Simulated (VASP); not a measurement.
# LaAs in VASP: one cell, several levels of theory

An exercise on one series of results from a longer session: the logs are not shown, and one member is left open.

The runs shown are made with VASP 6.6.1. PAW datasets, plane waves. These are computed values for a spin-unpolarised cell that may be hypothetical; none is a measurement.

### The structure to begin with

The cell comes from an earlier relaxation with r2SCAN in another program.

Space group F-43m (No. 216), cubic; conventional cell a = 6.800 Å, 39.31 Å³ an atom. La has 4 As at 2.94 Å; As has 4 La at 2.94 Å.

Structure file:

Space group F-43m (No. 216). a = 6.800 Å, b = 6.800 Å, c = 6.800 Å, α = 90.00°, β = 90.00°, γ = 90.00°
```csv
atom,site,symmetry,x,y,z
La,4a,-43m,0.0000,0.0000,0.0000
As,4d,-43m,0.2500,0.2500,0.7500
```

The first run:

The input, INCAR:

```
ENCUT = 520.000000
SIGMA = 0.020000
EDIFF = 1.00e-07
GGA = PE
PREC = Accurate
IBRION = -1
ISIF = 2
ISMEAR = -1
NBANDS = 15
NELM = 120
NSW = 0
LASPH = .TRUE.
LCHARG = .FALSE.
LWAVE = .FALSE.
LREAL = .FALSE.
```

The input, KPOINTS:

```
KPOINTS created by Atomic Simulation Environment
0
Gamma
6 6 6
0 0 0
```

The input, KPOINTS_OPT:

```
special points
6
Reciprocal
0.0000000000 0.0000000000 0.0000000000 1
0.5000000000 0.0000000000 0.5000000000 1
0.5000000000 0.2500000000 0.7500000000 1
0.3750000000 0.3750000000 0.7500000000 1
0.5000000000 0.5000000000 0.5000000000 1
0.6250000000 0.2500000000 0.6250000000 1
```

The input, POSCAR:

```
La As
 1.0000000000000000
    -0.0000000000000000    3.4001315533467720    3.4001315533467720
     3.4001315533467720    0.0000000000000000    3.4001315533467720
     3.4001315533467720    3.4001315533467720    0.0000000000000000
 La  As
   1   1
Cartesian
  0.0000000000000000  0.0000000000000000 -0.0000000000000000
  1.7000657766733860  1.7000657766733860  1.7000657766733860
```

Potentials: the recommended PBE PAW datasets, 16 valence electrons in the neutral cell.

Started as:

```sh
$ mpirun -np 1 vasp_std
```

Steps of the session up to this table: PBE at this geometry; r2SCAN at this geometry; Single point with LDA; PBEsol; PBE+SOC at this geometry.

One table of the session follows, with a row left open; its other results are not shown here.

| level | gap (eV) | pressure (GPa) |
| --- | --- | --- |
| PBE | 1.44 | 0.15 |
| r2SCAN | 1.68 | -0.06 |
| LDA | 1.33 | -2.55 |
| PBEsol | ? | ? |
| PBE+SOC | 1.35 | 0.12 |

**Question.** Estimate the row for PBEsol.

As computed: gap (eV): 1.36; pressure (GPa): -1.48. In the column «gap (eV)» it lies between PBE+SOC (1.35) and PBE (1.44).

Leaving spin-orbit runs aside: The pressure is highest with PBE (0.1 GPa) and lowest with LDA (-2.6 GPa), which orders the cells that they would relax to.

Cost: 5 timed runs behind this (inputs of 2 atoms) needed 30 s to 3.9 min of wall time each (median 44 s), on one MPI rank of Intel Xeon Platinum 8488C. For example: LDA single point, 30 s; PBEsol single point, 44 s; PBE single point, 44 s; r2SCAN single point, 1.7 min. Launch command of the longest: `mpirun -np 1 vasp_ncl`. The times give a sense of scale, and aren't a controlled comparison. The hosts were shared with other jobs, which can slow a run.
